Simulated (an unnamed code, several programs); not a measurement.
LuAs in the zincblende structure, relaxed with r2SCAN in the unnamed code (plane waves, PAW): space group F-43m (No. 216), cubic; conventional cell a = 6.311 Å, 31.42 Å³ an atom. Lu has 4 As at 2.73 Å; As has 4 Lu at 2.73 Å. The cell was then scaled with its shape and fractional coordinates held. Computed, not measured; no magnetism was allowed, and whether the structure is a known phase isn't checked.

```csv
V (Å³/atom),E (meV/atom)
29.531,21.74
30.474,5.08
31.416,0.00
33.301,18.60
```

Question: Pass a cubic E = c₀ + c₁u + c₂u² + c₃u³, with u = V − 31.180 Å³, through these points.

Answer: c₀ = 0.27, c₁ = -2.512, c₂ = 5.886, c₃ = -0.2954 (meV and Å³).

Question: Where is the minimum, and what bulk modulus follows?

Answer: dE/du = 0 at u = +0.217, so V₀ = 31.40 Å³. B = V₀ d²E/dV² = 31.40 × (2c₂ + 6c₃u) = 31.40 × 11.387 = 358 meV/Å³, and 1 meV/Å³ is 0.16022 GPa: 57 GPa. A third-order Birch-Murnaghan fit to all five points gives 31.40 Å³ and 57 GPa.

Question: Predict the energy and the pressure at the withheld volume, 32.359 Å³.

Answer: With u = +1.179: E ≈ 5.01 meV and P = −dE/dV ≈ -1.62 GPa. The run gives 4.95 meV and, from its stress, -1.62 GPa.

Timing: 5 of the runs behind this (r2SCAN single point; inputs of 2 atoms) took 2.1 to 3.1 s of wall time each (median 2.6 s), on 2 threads of Intel Xeon Platinum 8488C (Sapphire Rapids). The hosts were shared with other jobs. The unnamed code was a development build.
